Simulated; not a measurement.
Computed with DFT PBE, scalar-relativistic, plane waves, PAW. Settings: cutoff 420 eV, Γ-centred meshes spaced at most about 0.3 Å⁻¹, and about 0.25 Å⁻¹ or finer for metals (2π included), Gaussian smearing. No spin polarisation.

These are static total energies at zero pressure.

Question: Order these relaxed structures of Sc3Cu by energy, lowest first, with the energy over the lowest of them.
A.

```cif
data_structure
_symmetry_space_group_name_H-M 'Fm-3m'
_symmetry_Int_Tables_number 225
_cell_length_a 6.9015
_cell_length_b 6.9015
_cell_length_c 6.9015
_cell_angle_alpha 90.000
_cell_angle_beta 90.000
_cell_angle_gamma 90.000
_cell_volume 328.72
loop_
_atom_site_label
_atom_site_type_symbol
_atom_site_symmetry_multiplicity
_atom_site_Wyckoff_symbol
_atom_site_fract_x
_atom_site_fract_y
_atom_site_fract_z
_atom_site_occupancy
Sc1 Sc 8 c 0.25000 0.75000 0.75000 1
Sc2 Sc 4 b 0.50000 0.00000 0.00000 1
Cu1 Cu 4 a 0.00000 0.00000 0.00000 1
```

B.

```cif
data_structure
_symmetry_space_group_name_H-M 'P-6m2'
_symmetry_Int_Tables_number 187
_cell_length_a 3.3314
_cell_length_b 3.3314
_cell_length_c 9.1247
_cell_angle_alpha 90.000
_cell_angle_beta 90.000
_cell_angle_gamma 120.000
_cell_volume 87.70
loop_
_atom_site_label
_atom_site_type_symbol
_atom_site_symmetry_multiplicity
_atom_site_Wyckoff_symbol
_atom_site_fract_x
_atom_site_fract_y
_atom_site_fract_z
_atom_site_occupancy
Sc1 Sc 2 i 0.66667 0.33333 0.21337 1
Sc2 Sc 1 d 0.33333 0.66667 0.50000 1
Cu1 Cu 1 a 0.00000 0.00000 0.00000 1
```

Answer: B (0 meV/atom), A (99 meV/atom). Forms: B P-6m2; A BiF3 (D0_3) type, Fm-3m. Counting all near atoms (those within 1.25 times the shortest distance at each site; a plus sign parts nearer from farther groups; a slash parts the counts of unlike sites): B has Sc 12/3+9, Cu 6+6; A has Sc 8+6, Cu 8+6. Both come from invented guesses.

Cells relaxed within their symmetry can be saddle points. Some structure types and database cells were kept out of the candidates from the start, so a known form may be missing.
